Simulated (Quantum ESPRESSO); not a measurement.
Runs of Quantum ESPRESSO 7.5 on TlB. It takes space group F-43m (No. 216, cubic). The conventional cell has a = 5.825 Å, b = 5.825 Å, c = 5.825 Å, α = 90.00°, β = 90.00°, γ = 90.00°. Tl (site symmetry -43m) is surrounded by 4 B at 2.52 Å. B (site symmetry -43m) has 4 Tl at 2.52 Å as nearest neighbours. The cell was built by a generator and needn't be a form met in nature.

```csv
task,level,potentials or basis,cell,cutoff (eV),smearing,form of the LDA correlation,most ionic steps,forc conv thr,etot conv thr,ion dynamics,other keys,gap on the mesh (eV),pressure (GPa)
single point,PBE,SSSP 1.3 efficiency PBE,as given,748,fermi-dirac 0.05 eV,-,-,-,-,-,-,none,-6.6
single point,PBE,PseudoDojo 0.4.1 SR PBE standard,as given,1034,gaussian 0.136 eV,-,-,-,-,-,-,none,(a)
relaxation of cell and atoms,LDA,JTH 2.0 LDA,relaxed to 0.3 kbar,490,cold 0.136 eV,PW92,40,0.0004 Ry/bohr,1e-05 Ry,bfgs,verbose = yes; mixing_mode = local-TF,none,-
relaxation of cell and atoms,BLYP,PseudoDojo 0.4.1 SR PBEsol standard,relaxed to 0.3 kbar,1034,cold 0.2 eV,-,40,0.0004 Ry/bohr,1e-05 Ry,bfgs,startingwfc = random; verbose = yes,none,0.0
```

Alike in all rows: no spin polarisation; k mesh 8 × 8 × 8.

Estimate the missing entries.

(a) -6.4.

Caveats: the cutoff is low for these files, which shifts pressure and relaxed volume (some runs); the potentials were made for another functional, which shifts forces and pressure (some runs).

A k mesh can miss the band edges, and the runs leave out spin-orbit coupling on Tl.

A gap of «none» marks a metal or a gap under the smearing width.

Wall-clock times with 2 atoms in the input: PBE single point (2 runs), 18 to 22 s each; LDA cell relaxation, 99 s; BLYP cell relaxation, 1.7 min. They ran on one thread of Intel Xeon Platinum 8488C (Sapphire Rapids). Launch command of the longest: `OMP_NUM_THREADS=1 pw.x -in pw.in > pw.out`. Each time covers all that its run computed. The hosts were shared with other jobs, which can slow a run.
